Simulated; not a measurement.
Input

```yaml
crystal:
  lattice:
    - [-2.1416585443, 2.1416585443, 2.1416585443]
    - [2.1416585443, -2.1416585443, 2.1416585443]
    - [2.1416585443, 2.1416585443, -2.1416585443]
  atoms:
    - { symbol: Na, position: [0.0, 0.0, 0.0] }
hamiltonian:
  xc: revpbe
  pseudopotentials:
    kind: paw
    paw:
      Na: "pseudopotentials/Na.paw"
basis:
  ecutwfc: 420
  fft_grid_basis: typed
kpoints:
  mp_grid: { grid: [17, 17, 17], shift: [0, 0, 0] }
magnetization:
  spin_polarized: false
scf:
  occupations: { method: fermi_dirac, width: 0.1 }
```

and its output:

```
Engine: dft, aarch64-unknown-linux-gnu
Pseudopotentials: kind: paw
Pseudopotential: Na, paw, valence charge 9, recommended cutoff 420 eV (normal) 
Functional definition: revPBE
  parameter kappa = 1.245
  parameter beta = 0.06672455060314922
  exchange = pbe_x(kappa = kappa, mu = beta*pi^2/3)
  correlation = pbe_c(beta = beta)
Crystal: 1 atoms, lattice volume = 39.293 Å³
Basis set: ecut = 420 eV, 767 PW (Γ)
Bands: 9, of which v1, the nominal top of the filled ones, is band 5 counted from 1 (4 counted from 0)
Symmetry: 48 space group operations
Space group: Im-3m (ITA 229), of the structure as read, at distance tolerance 3.4e-5 Å
k-points: 165 of 4913
Non-local potential: Na, projectors of the file, l = 0: 3, l = 1: 2, l = 2: 1
PAW form: soft (Blöchl's): semilocal exchange-correlation on the pseudo side does not see the compensation charge
PAW frozen core: Na, regenerated for the run's functional, and the local potential with it (the file was generated under x = pbe(κ = 0.804, μ = 0.2195149727645171), c = pbe(β = 0.06672455060314922))
PAW one-centre angular grid: Na, 110 points (default); XC on 64 Gauss nodes
Initial density: superposition of atomic densities (neutral atoms: chi_scale 0, normalization atom), corrected by the library's trained network
Initial wavefunctions: pseudopotential atomic-orbital guess
Functional: x = revpbe(κ = 1.245, μ = 0.2195149727645171), c = pbe(β = 0.06672455060314922)
SCF iter   1: F=—  HF=-1488.384069 eV  |F-HF|=—  |Δ(HF+E_count)|=         —  Δρ=2.17e-3  dr2=8.64e-4  ethr=1.77e-3  ⟨swp⟩=4.9  Hψ=9446  notcnv=0
SCF iter   2: F=—  HF=-1488.383607 eV  |F-HF|=—  |Δ(HF+E_count)|=   4.63e-4  Δρ=5.74e-4  dr2=9.59e-5  ethr=9.60e-6  ⟨swp⟩=2.0  Hψ=3552  notcnv=0
SCF iter   3: F=—  HF=-1488.383674 eV  |F-HF|=—  |Δ(HF+E_count)|=   6.77e-5  Δρ=2.72e-4  dr2=2.78e-5  ethr=1.07e-6  ⟨swp⟩=1.6  Hψ=1896  notcnv=0
SCF iter   4: F=—  HF=-1488.383704 eV  |F-HF|=—  |Δ(HF+E_count)|=   2.93e-5  Δρ=5.01e-5  dr2=1.71e-6  ethr=3.09e-7  ⟨swp⟩=1.5  Hψ=1570  notcnv=0
iter 5 did not close the SCF: its close was put off for the readings that it lacked (scf_convergence_deferred on its scf_iter line)
SCF iter   5: F=-1488.383704 eV  HF=-1488.383704 eV  |F-HF|=6.85e-9  |Δ(HF+E_count)|=   1.02e-8  Δρ=1.37e-5  dr2=3.97e-8  ethr=1.90e-8  ⟨swp⟩=2.5  Hψ=2154  notcnv=0
SCF iter   6: F=-1488.383704 eV  HF=-1488.383704 eV  |F-HF|=1.68e-9  |Δ(HF+E_count)|=   2.23e-9  Δρ=1.58e-6  dr2=4.08e-10  ethr=4.41e-10  ⟨swp⟩=1.0  Hψ=4378  notcnv=0
SCF 1 converged in 6 iterations: F = -1488.383704 eV  dr2 = 4.08e-10
SCF converged after 6 iterations
Free energy (F): -1488.383704 eV
Harris-Foulkes:  -1488.383704 eV  (|F-HF|=1.68e-9)
Internal energy: -1488.367191 eV  (E = F + TS)
E sigma→0 (E₀):  -1488.375447 eV
Entropy (-TS):   -0.016513 eV (-16.513 meV/atom)
Fermi energy:    1.605209 eV
--- Per-component energies (eV) ---
  E_band       = -242.840772
  E_kinetic    = 120.112172
  E_local      = -1459.843730  (includes V_loc(G=0)·N_el)
  E_nonlocal   = 114.869189
  E_hartree    = 535.362595
  E_xc         = -38.573542
  E_vxc        = -49.266968  (∫ρ·V_xc dr)
  E_paw        = -264.783952  (= ΣΔE_a)
  E_vpaw       = -39.436596  (= ΣTr[D̂ρ^β])
  E_aug_tail   = -0.000039  (compensation charges beyond the density's cutoff)
  E_ewald      = -495.491847
  E_core_change = -0.018036  (= ΣΔE_core)
  E_smearing   = -0.016513  (= −TS)
  E_closure    = -0.000000  (closes the sum)
  Σ components = -1488.383704   (vs F -1488.383704, Δ=0.00e0)
```

Run time: the run behind this needed 1.3 s on 4 threads (processor not recorded). The program was a development build.
